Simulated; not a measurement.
# WC-type LuAs

Level of theory: DFT, PBE with spin–orbit coupling, two-component spinors; plane waves to 420 eV with PAW datasets, 10×10×10 k-mesh, Gaussian smearing of 0.05 eV; PAW files: the program's generated set soft_2.

Space group P-6m2 (No. 187). a = 3.936 Å, b = 3.936 Å, c = 3.585 Å, α = 90.00°, β = 90.00°, γ = 120.00°
```
atom  site  symmetry       x       y       z
  Lu    1a      -6m2  0.0000  0.0000  0.0000
  As    1f      -6m2  0.6667  0.3333  0.5000
```

This is a trial structure: such lanthanide and actinide compounds mostly take the rock-salt structure.

The pressure at this geometry is -0.2 GPa.

Which orbitals carry the states at the Fermi level, and how many states are there?

Within 0.1 eV of it: Lu 5d 77 %, As 4p 19 % (shares among the projected shells). The density of states at the Fermi level is about 0.081 states/eV per cell, averaged over 0.3 eV.

Density of states (tetrahedra, averaged over 0.3 eV; states/eV per cell of 2 atoms; energy in eV from the Fermi level; projections on Löwdin-orthogonalised atomic orbitals, summed over sites):

| E | total | Lu 4f j=7/2 | Lu 4f j=5/2 | Lu 5d | As 4p | Lu 6s |
| --- | --- | --- | --- | --- | --- | --- |
| -6.10 | 0.0 | 0.0 | 0.0 | 0.0 | 0.0 | 0.0 |
| -5.80 | 20.0 | 0.0 | 19.9 | 0.0 | 0.0 | 0.0 |
| -5.50 | 0.0 | 0.0 | 0.0 | 0.0 | 0.0 | 0.0 |
| -5.20 | 0.1 | 0.0 | 0.0 | 0.0 | 0.0 | 0.0 |
| -4.90 | 0.2 | 0.0 | 0.0 | 0.0 | 0.1 | 0.0 |
| -4.60 | 1.7 | 1.0 | 0.0 | 0.1 | 0.4 | 0.1 |
| -4.30 | 25.8 | 24.9 | 0.0 | 0.2 | 0.5 | 0.1 |
| -4.00 | 1.6 | 0.4 | 0.0 | 0.3 | 0.7 | 0.2 |
| -3.70 | 2.1 | 0.1 | 0.0 | 0.5 | 1.2 | 0.2 |
| -3.40 | 1.1 | 0.0 | 0.0 | 0.3 | 0.6 | 0.1 |
| -3.10 | 0.9 | 0.0 | 0.0 | 0.2 | 0.5 | 0.0 |
| -2.80 | 1.4 | 0.0 | 0.0 | 0.3 | 0.9 | 0.0 |
| -2.50 | 1.2 | 0.0 | 0.0 | 0.3 | 0.8 | 0.0 |
| -2.20 | 1.3 | 0.0 | 0.0 | 0.3 | 0.8 | 0.0 |
| -1.90 | 1.8 | 0.0 | 0.0 | 0.5 | 1.2 | 0.0 |
| -1.60 | 2.1 | 0.0 | 0.0 | 0.6 | 1.4 | 0.0 |
| -1.30 | 2.1 | 0.0 | 0.0 | 0.7 | 1.4 | 0.0 |
| -1.00 | 2.0 | 0.0 | 0.0 | 0.7 | 1.3 | 0.0 |
| -0.70 | 1.0 | 0.0 | 0.0 | 0.4 | 0.6 | 0.0 |
| -0.40 | 0.3 | 0.0 | 0.0 | 0.1 | 0.2 | 0.0 |
| -0.10 | 0.1 | 0.0 | 0.0 | 0.0 | 0.0 | 0.0 |
| 0.20 | 0.3 | 0.0 | 0.0 | 0.2 | 0.0 | 0.0 |
| 0.50 | 1.6 | 0.0 | 0.0 | 1.2 | 0.2 | 0.1 |
| 0.80 | 2.5 | 0.0 | 0.0 | 1.9 | 0.2 | 0.1 |
| 1.10 | 1.5 | 0.0 | 0.0 | 1.3 | 0.1 | 0.0 |
| 1.40 | 0.6 | 0.0 | 0.0 | 0.5 | 0.0 | 0.0 |
| 1.70 | 0.2 | 0.0 | 0.0 | 0.2 | 0.0 | 0.0 |
| 2.00 | 0.2 | 0.0 | 0.0 | 0.2 | 0.0 | 0.0 |
| 2.30 | 0.4 | 0.0 | 0.0 | 0.4 | 0.0 | 0.0 |
| 2.60 | 0.7 | 0.0 | 0.0 | 0.6 | 0.0 | 0.0 |
| 2.90 | 1.6 | 0.0 | 0.0 | 1.2 | 0.1 | 0.1 |
| 3.20 | 2.2 | 0.0 | 0.0 | 1.6 | 0.1 | 0.2 |

Formal charges Lu³⁺, As³⁻ balance and leave closed shells on every ion, yet the run finds no gap: the anions' valence bands overlap the cations' empty bands by 0.2 eV on the mesh. Semilocal functionals make gaps too small, by up to about 1 eV in such compounds, so the real crystal may have a narrow gap or be a semimetal.

Wall time of the runs with 2 atoms in the input: PBE single point, 25 s; PBE single point with spin-orbit coupling, 38 s. They ran on 2 threads of Arm Neoverse V2. Launch command: `dft run input.yaml --threads 2 --pin off --max-ram 2662MiB --backend cpu --events-out ev --progress --plain --runs-dir out`. The times give a sense of scale, and aren't a controlled comparison. The hosts were shared, and the program was a development build.
